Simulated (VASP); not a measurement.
# Settings for C₂H₃ClO: nudged elastic band

C₂H₃ClO, molecule in box, 7 atoms in the cell. PBE, nudged elastic band; PAW potentials C, Cl, O, H (PBE set). VASP 6.6.1.

Wanted: barrier within 0.02 eV.

Path: methyl rotation in CH3COCl.

The series start from Force threshold EDIFFG (eV/Å): -0.05; Optimiser of the band: quasi-Newton, POTIM 0.3; Spring constant SPRING: -5; First guess of the path: IDPP; Moving images: 3. Each series keeps the choices made before it, and each single choice may use up half of a tolerance. Times cover all steps of a run.

## Force threshold EDIFFG (eV/Å)

| Force threshold EDIFFG (eV/Å) | Barrier (eV) |
|---|---|
| -0.3 | 0.048 |
| -0.1 | 0.042 |
| -0.05 (reference) | 0.040 |
| -0.02 | no result |

Chosen: -0.3, the loosest value from which every tighter one stays within half of the tolerance (runs without a result left aside).

## Optimiser of the band

| Optimiser of the band | Barrier (eV) |
|---|---|
| quasi-Newton, POTIM 0.3 | 0.048 |
| quasi-Newton, POTIM 0.5 | 0.045 |
| quasi-Newton, POTIM 0.3, 2 steps kept | 0.048 |
| velocity quench, POTIM 0.1 | 0.044 |
| damped dynamics, POTIM 0.2, SMASS 0.8 | crashed |
| damped dynamics, POTIM 0.1, SMASS 2 (steepest descent) | 0.051 |

Chosen: damped dynamics, POTIM 0.1, SMASS 2 (steepest descent); it ran faster than the first row here, though the host's load varied.

VASP's message at the runs that stop: internal error in: us.F  at line: 1398 internal ERROR SETYLM_AUG: -11 46 4309 85 -12 45 45 If you are not a developer, you should not encounter this problem. Please submit a bug report.

## Spring constant SPRING

| Spring constant SPRING | Barrier (eV) | Time (s) |
|---|---|---|
| -5 | 0.051 | 179 |
| -1 | 0.051 | 181 |
| -15 | 0.051 | 182 |
| 0 | 0.051 | 178 |

Chosen: -5; no other choice that stays within half of the tolerance saves 30 % of the time.

## First guess of the path

| First guess of the path | Barrier (eV) | Time (s) |
|---|---|---|
| IDPP | 0.051 | 179 |
| linear | 0.047 | 220 |
| linear, without the guessed midpoint | 0.039 | 3028 |

Chosen: IDPP.

## Moving images

| Moving images | Barrier (eV) |
|---|---|
| 1 | 0.057 |
| 3 | 0.051 |
| 5 | 0.051 |
| 7 (reference) | 0.051 |

Chosen: 1, the loosest value from which every tighter one stays within half of the tolerance.

## All choices together

| Input | Barrier (eV) |
|---|---|
| conjugate gradient (naive) | 0.040 |
| chosen settings | 0.057 |
| reference settings throughout | 0.040 |

The tolerance is met.

## The input

INCAR.step1:
```
PREC = Normal ; ENCUT = 400
EDIFF = 1E-6 ; ISMEAR = 0
SIGMA = 0.01 ; ISYM = 0
LREAL = F ; LASPH = T
NELM = 100 ; ALGO = Normal
LWAVE = F ; LCHARG = F
IBRION = 2 ; NSW = 100
ISIF = 2 ; EDIFFG = -0.02
POTIM = 0.5
```

INCAR.step3:
```
PREC = Normal ; ENCUT = 400
EDIFF = 1E-6 ; ISMEAR = 0
SIGMA = 0.01 ; ISYM = 0
LREAL = F ; LASPH = T
NELM = 100 ; ALGO = Normal
LWAVE = F ; LCHARG = F
IBRION = 3 ; POTIM = 0.1
NSW = 200 ; EDIFFG = -0.3
SPRING = -5 ; IMAGES = 1
SMASS = 2
```

KPOINTS:
```
k-points
0
Gamma
  1 1 1
```

00/POSCAR:
```
H3C2ClO
1.0
    9.0000000000      0.0000000000      0.0000000000
    0.0000000000     10.5000000000      0.0000000000
    0.0000000000      0.0000000000      9.0000000000
C Cl O H
2 1 1 3
Direct
    0.4367259342      0.5235349698      0.4999382607
    0.6015946915      0.5421057900      0.4999387034
    0.3860833745      0.3563954458      0.4999389889
    0.3421141507      0.6039255627      0.4999369952
    0.6270690805      0.6441954169      0.4999387598
    0.6502117160      0.4956822577      0.5980228232
    0.6502116102      0.4956823179      0.4018544688
```

01/POSCAR:
```
H3C2ClO
1.0
    9.0000000000      0.0000000000      0.0000000000
    0.0000000000     10.5000000000      0.0000000000
    0.0000000000      0.0000000000      9.0000000000
C Cl O H
2 1 1 3
Direct
    0.4368674107      0.5229829274      0.5002643441
    0.6019868551      0.5413161655      0.5002643441
    0.3866134107      0.3570898798      0.5002643441
    0.3429186329      0.6040364512      0.5002643441
    0.6332352067      0.5943367298      0.5995638208
    0.6571055394      0.4486808729      0.4985116236
    0.6352835018      0.5930787342      0.4004361792
```

02/POSCAR:
```
H3C2ClO
1.0
    9.0000000000      0.0000000000      0.0000000000
    0.0000000000     10.5000000000      0.0000000000
    0.0000000000      0.0000000000      9.0000000000
C Cl O H
2 1 1 3
Direct
    0.4367952429      0.5236064139      0.4998729761
    0.6015910449      0.5421980616      0.4996997072
    0.3864001110      0.3562131051      0.5002416317
    0.3419388098      0.6037610048      0.5002103369
    0.6497483942      0.4957253623      0.5979205172
    0.6502969570      0.4957537362      0.4017556481
    0.6272399978      0.6442640769      0.4998681828
```

POSCAR.step1:
```
H3C2ClO
1.0
    9.0000000000      0.0000000000      0.0000000000
    0.0000000000     10.5000000000      0.0000000000
    0.0000000000      0.0000000000      9.0000000000
C Cl O H
2 1 1 3
Direct
    0.4368432384      0.5231428774      0.4999384286
    0.6019626828      0.5414761155      0.4999384286
    0.3865892384      0.3572498298      0.4999384286
    0.3428944606      0.6041964012      0.4999384286
    0.6258462384      0.6432300203      0.4999384286
    0.6499373495      0.4961132583      0.5980138730
    0.6499373495      0.4961132583      0.4018629841
```

POSCAR.step2:
```
H3C2ClO
1.0
    9.0000000000      0.0000000000      0.0000000000
    0.0000000000     10.5000000000      0.0000000000
    0.0000000000      0.0000000000      9.0000000000
C Cl O H
2 1 1 3
Direct
    0.4369157554      0.5226630274      0.5002643441
    0.6020351998      0.5409962655      0.5002643441
    0.3866617554      0.3567699797      0.5002643441
    0.3429669776      0.6037165512      0.5002643441
    0.6480131433      0.4965501489      0.5995638208
    0.6496198817      0.4982139634      0.4004361792
    0.6277978441      0.6426118247      0.4985116236
```

Commands (each step's output is kept before the next begins):
```
cat potpaw_PBE.64/C/POTCAR potpaw_PBE.64/Cl/POTCAR potpaw_PBE.64/O/POTCAR potpaw_PBE.64/H/POTCAR > POTCAR
cp INCAR.step1 INCAR
cp POSCAR.step1 POSCAR
mpirun -np 2 vasp_gam > vasp.out
cp POSCAR.step2 POSCAR
mpirun -np 2 vasp_gam > vasp.out
# 00 and 02 hold the relaxed ends, the second shifted as a whole so that the mean position stays; the images between are interpolated (pair-distance (IDPP), through a guessed midpoint)
cp INCAR.step3 INCAR
mpirun -np 1 vasp_gam > vasp.out
```

The naive input happens to agree within the tolerance here, in 329 s.

Limits: a single image in the middle can't show two humps with a dip between them, and says nothing of the springs.

The chosen input took VASP 6.6.1 148 s on 2 cores (Intel Xeon Platinum 8559C (Emerald Rapids)), a shared host.
